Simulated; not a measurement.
**What a trial cell of Zr₃Al relaxes into**

All numbers below come from DFT PBE, scalar-relativistic, plane waves, PAW. Cutoff 420 eV, Γ-centred k mesh, Gaussian smearing, no spin polarisation in the final step.

Zr₃Al was placed on the BiF3 (D0_3) structure type (Fm-3m, No. 225), with Al in place of Bi, Zr in place of F, at a guessed volume.

```
Zr Al
1.0
     0.00000    3.55952    3.55952
     3.55952    0.00000    3.55952
     3.55952    3.55952    0.00000
Zr Al
3 1
Direct
  0.50000 0.50000 0.50000
  0.25000 0.25000 0.25000
  0.75000 0.75000 0.75000
  0.00000 0.00000 0.00000
```

Cell and atoms relax at zero pressure; the relaxation can't lower the symmetry of the start. After a coarse first stage the cell is made exact in the group found at 0.06 Å.

Energies over the elements count from the elements' standard structures at the same level, with no empirical corrections.

(1) What does it relax into?

(2) What are its volume, energy, density and gap?

Results:

(1) It keeps Fm-3m (No. 225). The result has the BiF3 (D0_3) structure. Conventional cell: a = 6.960 Å. Zr on Wyckoff site b (1 atom of the primitive cell) is coordinated by 8 Zr at 3.01 Å and 6 Al at 3.48 Å; around Zr on Wyckoff site c (2 atoms of the primitive cell) lie 4 Al at 3.01 Å, 4 Zr at 3.01 Å and 6 Zr at 3.48 Å; around Al lie 8 Zr at 3.01 Å and 6 Zr at 3.48 Å.

```
Zr Al
1.0
     0.00000    3.47989    3.47989
     3.47989    0.00000    3.47989
     3.47989    3.47989    0.00000
Zr Al
3 1
Direct
  0.50000 0.50000 0.50000
  0.25000 0.25000 0.25000
  0.75000 0.75000 0.75000
  0.00000 0.00000 0.00000
```

(2) The volume per atom is 21.07 Å³, the density is 5.92 g/cm³ and the energy over the elements is -0.12 eV/atom. The gap on the 12×12×12 mesh is 0 eV (a metal).

The final run used a 12×12×12 mesh on its 4-atom cell and 0.10 eV smearing. For metals, differences of a few meV/atom aren't resolved. A structure relaxed within its symmetry needn't be a true minimum.

Cost: 3 runs of about 0.73 core-minutes in all, on Arm Neoverse V1 (shared hosts).